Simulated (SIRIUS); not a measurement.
Crystal: BAs.

```
B As
1.0
     2.95701    0.00000    0.00000
     0.00000    2.95701    0.00000
     0.00000    0.00000    2.95701
B As
1 1
Direct
  0.50000 0.50000 0.50000
  0.00000 0.00000 0.00000
```

The cell was built by a generator and needn't be a form met in nature.

* Program: SIRIUS 7.10.0
* Task: single point
* Functional: PBE
* Potentials or basis: PseudoDojo 0.4.1 PBE standard (scalar relativistic)
* Cutoff: 1152 eV
* Density cutoff: 4606 eV
* k mesh: 9 × 9 × 9
* Occupations: fermi-dirac, width 0.05 eV
* Spin: no spin polarisation

On this cell: pressure -1.8 GPa; largest force zero by symmetry; band gap on the k mesh none (metal or under the smearing width).

The same run follows on a disturbed copy (atoms moved at random, drawn with an rms of 0.05 Å):

```
B As
1.0
     2.95701    0.00000    0.00000
     0.00000    2.95701    0.00000
     0.00000    0.00000    2.95701
B As
1 1
Direct
  0.50489 0.49217 0.49861
  0.01162 0.99757 0.99914
```

Task: What changes?

Result: The energy (extrapolated to zero smearing) moves by -0.2 meV/atom; pressure -1.7 GPa; largest force 0.025 eV/Å; band gap on the k mesh none (metal or under the smearing width).

Forces on the atoms (eV/Å):
```
B   -0.019 -0.015 -0.002
As   0.019  0.015  0.002
```

Of two timed runs behind this (PBE single point; inputs of 2 atoms), the shorter took 24 s of wall time and the longer 3.8 min, on one thread of Arm Neoverse V1. The hosts were shared with other jobs.
